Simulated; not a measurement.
# FeCo3: relaxed-ion elastic tensor

Method: DFT PBE, scalar-relativistic, plane waves, PAW. Settings: 420 eV plane-wave cutoff, Γ-centred 12×12×18 mesh, Gaussian smearing of 0.20 eV. Collinear spin, site moments 2.6, 1.7, 1.7, 1.8 μB.

The cell, relaxed at this level:
```
Fe Co
1.0
     2.50749   -3.53322    0.00000
     2.50749    3.53322    0.00000
     0.00000    0.00000    2.51378
Fe Co
1 3
Direct
  0.00000 0.00000 0.00000
  0.00000 0.50000 0.50000
  0.50000 0.00000 0.50000
  0.50000 0.50000 0.00000
```

The structure comes from a generated guess, relaxed at this level; another structure or a mixture of phases may lie lower. In a metal, frequencies and elastic constants depend on the k mesh and the smearing, soft modes and shear constants most.

Q: Give the relaxed-ion elastic constants (GPa, Voigt order xx yy zz yz xz xy, on the Cartesian axes of the cell above).

A:
```
341.3 172.7  83.8   0.0   0.0   0.0
172.7 258.5 172.9   0.0   0.0   0.0
 83.8 173.0 337.1   0.0   0.0   0.0
  0.0   0.0   0.0 126.5   0.0   0.0
  0.0   0.0   0.0   0.0  43.6   0.0
  0.0   0.0   0.0   0.0   0.0 128.4
```

Q: Is the crystal stable against homogeneous strain?

A: Yes: the least eigenvalue of the tensor is 43.6 GPa.

Q: And the moduli of a polycrystal (Hill averages)?

A: B = 199 GPa, G = 82 GPa, E = 217 GPa, ν = 0.32.

Run time: the PBE elastic-constant run behind this (4 atoms in its input) took 22 min of wall time on 4 threads of AMD EPYC (Zen 3), with a peak memory of 2.7 GiB. The command was `dft run input.yaml --threads 4 --pin off --max-ram 8192MiB --backend cpu --events-out ev --progress --plain --runs-dir out`. The host was shared, and the program was a development build.
